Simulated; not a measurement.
# YbS (zincblende): a single-point run

The task is a single-point run on YbS (zincblende). The structure is shown as the input types it.

Method: DFT r2SCAN, scalar-relativistic, plane waves, PAW.

1 further run of the same task is left out (it didn't finish). Runs told in other sessions of the task aren't counted.

### 1 The system as given

The structure is cubic, space group F-43m (No. 216). Conventional cell: a = 3.281 Å, b = 3.281 Å, c = 3.281 Å, α = 90.00°, β = 90.00°, γ = 90.00°. Around Yb (site symmetry -43m) lie 4 S at 1.42 Å. Around S (site symmetry -43m) lie 4 Yb at 1.42 Å.

As a file:

```
Yb S
1.0
     0.00000    1.64032    1.64032
     1.64032    0.00000    1.64032
     1.64032    1.64032    0.00000
Yb S
1 1
Cartesian
  0.0000 0.0000 0.0000
  0.8202 0.8202 0.8202
```

### 2 The calculation

Contents of input.yaml:

```yaml
crystal:
  lattice:
    - [0.0, 1.64031547, 1.64031547]
    - [1.64031547, 0.0, 1.64031547]
    - [1.64031547, 1.64031547, 0.0]
  atoms:
    - { symbol: Yb, position: [0.0, 0.0, 0.0] }
    - { symbol: S, position: [0.25, 0.25, 0.25] }
basis:
  ecutwfc: 500
  ecutrho_ratio: 4
kpoints:
  mp_grid: { grid: [10, 10, 10] }
hamiltonian:
  xc: r2scan
scf:
  occupations: { method: gaussian, width: 0.05 }
  max_iter: 60
output:
  forces: true
  stress: true
```

Command:

```console
$ dft run input.yaml --threads 2 --pin off --max-ram 2662MiB --backend cpu --events-out ev --progress --plain --runs-dir out
```

What happens when this is run?

This run ends as converged. It gives a pressure of 3139 GPa, which is large; a structure far from rest gives such values too, whatever the setting.

A unit slip has squeezed all distances to about half. The shortest distance in the input is 1.42 Å, between atoms 1 (Yb) and 2 (S).

Remedy: give the lengths in the unit that the input reads.

Timing: of two timed runs behind this (inputs of 2 atoms), the shorter took 8.2 s of wall time and the longer 12 s, on 2 threads of Arm Neoverse V1. Among them: r2SCAN single point, 12 s. The hosts were shared with other jobs. The program was a development build.
